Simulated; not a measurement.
# Sn₃C₅, before and after

The cell of Sn₃C₅ is invented: species swapped into a database cell of Ti3Pd5 (P4/mmm, No. 123), with Sn on the Ti sites and C on the Pd sites. Lengths were set from tabulated atomic sizes, so they are only a guess.

start.cif

```cif
data_structure
_symmetry_space_group_name_H-M 'P4/mmm'
_symmetry_Int_Tables_number 123
_cell_length_a 3.5309
_cell_length_b 3.5309
_cell_length_c 12.3751
_cell_angle_alpha 90.000
_cell_angle_beta 90.000
_cell_angle_gamma 90.000
_cell_volume 154.29
loop_
_atom_site_label
_atom_site_type_symbol
_atom_site_symmetry_multiplicity
_atom_site_Wyckoff_symbol
_atom_site_fract_x
_atom_site_fract_y
_atom_site_fract_z
_atom_site_occupancy
Sn1 Sn 2 h 0.50000 0.50000 0.12500 1
Sn2 Sn 1 b 0.00000 0.00000 0.50000 1
C1 C 2 g 0.00000 0.00000 0.25000 1
C2 C 1 a 0.00000 0.00000 0.00000 1
C3 C 2 h 0.50000 0.50000 0.37500 1
```

All numbers below come from an electronic-structure code, DFT PBE, scalar-relativistic, plane waves, PAW. Cutoff 420 eV, Gaussian smearing, Γ-centred meshes. Cell and atoms relax first on a coarse mesh, the cell is then made exact in the group found at 0.06 to 0.08 Å, and last on a converged mesh; the steps can't lower the symmetry of their start. No spin polarisation.

end.cif

```cif
data_structure
_symmetry_space_group_name_H-M 'P4/mmm'
_symmetry_Int_Tables_number 123
_cell_length_a 3.7292
_cell_length_b 3.7292
_cell_length_c 9.3443
_cell_angle_alpha 90.000
_cell_angle_beta 90.000
_cell_angle_gamma 90.000
_cell_volume 129.95
loop_
_atom_site_label
_atom_site_type_symbol
_atom_site_symmetry_multiplicity
_atom_site_Wyckoff_symbol
_atom_site_fract_x
_atom_site_fract_y
_atom_site_fract_z
_atom_site_occupancy
Sn1 Sn 2 h 0.50000 0.50000 0.18783 1
Sn2 Sn 1 b 0.00000 0.00000 0.50000 1
C1 C 2 g 0.00000 0.00000 0.14173 1
C2 C 1 a 0.00000 0.00000 0.00000 1
C3 C 2 h 0.50000 0.50000 0.42967 1
```

The symmetry stays P4/mmm (No. 123). The volume per atom shrinks by 15.8 %, from 19.3 to 16.2 Å³. The shortest distance goes from 2.94 Å (Sn–C and C–C) to 1.31 Å (C–C). The ratio c/a of the conventional cell changes by a factor of 0.71.

```yaml
Volume_per_atom: 16.24 Å³
Density: 5.32 g/cm³
Formation_energy: +1.20 eV/atom
Gap_on_the_8×8×4_mesh_of_the_8-atom_cell: 0 eV (a metal)
```

Formation energies are uncorrected and refer to the elements' standard structures at the same level. The references include grey tin. It can't be a ground state, since the elements alone are lower.

The last run used Gaussian smearing of 0.10 eV. The reference form of C is held partly by dispersion forces, which this level lacks. Symmetry constrained the relaxation, so the result can be a saddle point. Another cell of the same search, in Cmmm, lies 1.09 eV/atom lower, so this cell isn't the stable form at this level.

Run times: 4 of the runs behind this (inputs of 8 to 16 atoms; 1 unconverged or failed) lasted 28 s to 25 min of wall time each, on one thread of Arm Neoverse V2. Launch command: `dft run input.yaml --threads 1 --pin off --max-ram 2560MiB --backend cpu --events-out ev --progress --plain --runs-dir out`. The hosts were shared, and the program was a development build.
